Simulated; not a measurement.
**Two states of YbMn$_{2}$Ge$_{2}$**

```
Ge Mn Yb
1.0
     0.02017    4.06863   -0.01550
     4.09802    0.02017    0.03746
     2.00842    2.06537   -5.47845
Ge Mn Yb
2 2 1
Direct
  0.41933 0.40734 0.18220
  0.60406 0.56056 0.76846
  0.68982 0.26998 0.51221
  0.25905 0.75347 0.49214
  0.00753 0.01457 0.01412
```

Level: r2SCAN, with U_eff = 4.04 eV on Mn d, U_eff = 4.41 eV on Yb f (all-electron-ortho-atomic projectors); 500 eV; 5×5×4 (shifted by 0, 0, 0.5 steps) mesh; fermi-dirac occupations (width 0.1 eV); the program, fixed geometry.

State A: Mn3 along (0.32, 0.33, -0.89), Mn4 along (-0.32, -0.33, 0.89) (spinors with spin-orbit coupling). State B: Mn3 along (0.32, 0.33, -0.89), Mn4 along (0.32, 0.33, -0.89) (spinors with spin-orbit coupling).

Q: Compare the two self-consistent states.

A: State A is lower by 26.5 meV an atom at zero smearing.

```csv
state,free energy (meV/atom),largest moment in a small sphere (μB),net moment (μB/cell),gap on mesh (eV),pressure (GPa),largest force (eV/Å)
A,0.0,4.06,0.04,metal,13.7,4.18
B,26.3,4.07,8.56,metal,13.4,4.20
```

Origin: a strained cell with displaced atoms, so it need not be a known compound. Caveats: the k mesh is coarse if the cell is a metal; atoms or cell far from equilibrium.

Timing: of two timed runs behind this (inputs of 5 atoms), the shorter needed 4.5 min of wall time and the longer 5.2 min, on 2 threads (processor not recorded). The program was a development build.
